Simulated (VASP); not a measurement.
Runs of VASP 6.6.1 on GaBi. Symmetry: F-43m, No. 216, cubic system. The conventional cell has a = 6.331 Å, b = 6.331 Å, c = 6.331 Å, α = 90.00°, β = 90.00°, γ = 90.00°. Ga (site symmetry -43m) is surrounded by 4 Bi at 2.74 Å. Around Bi (site symmetry -43m) lie 4 Ga at 2.74 Å. The cell was built by a generator and needn't be a form met in nature.

```csv
task,level,potentials or basis,spin,cell,k mesh,cutoff (eV),pressure (GPa)
relaxation of cell and atoms,PBEsol,"VASP PAW PBE potentials, release 64 (Ga_d, Bi_d)",off,relaxed,10 × 10 × 10,600,0.0
band structure,PBEsol,"VASP PAW PBE potentials, release 64 (Ga_d, Bi_d)",off,"F-43m, 31.75 Å³/atom",10 × 10 × 10,520,0.0
band structure,PBEsol,"VASP PAW PBE potentials, release 64 (Ga_d, Bi_d)","SOC, no magnetisation","F-43m, 31.75 Å³/atom",6 × 6 × 6,520,0.8
band structure,LDA,"VASP PAW LDA potentials, release 64 (Ga_d, Bi_d)",off,"F-43m, 31.75 Å³/atom",10 × 10 × 10,520,(a)
```

Alike in all rows: smearing gaussian 0.03 eV.

Q: Estimate the missing entries.

A: (a) -1.3.

Caveats: the PAW data sets were made with another functional, which shifts forces and pressure a little (some runs).

Wall time of the runs with 2 atoms in the input: PBEsol cell relaxation, 35 s; LDA band structure, 68 s; PBEsol band structure, 71 s; PBEsol band structure with spin-orbit coupling, 6.2 min. They ran on one MPI rank of Intel Xeon 6975P-C (Granite Rapids). The times give a sense of scale, and aren't a controlled comparison. The hosts were shared with other jobs.
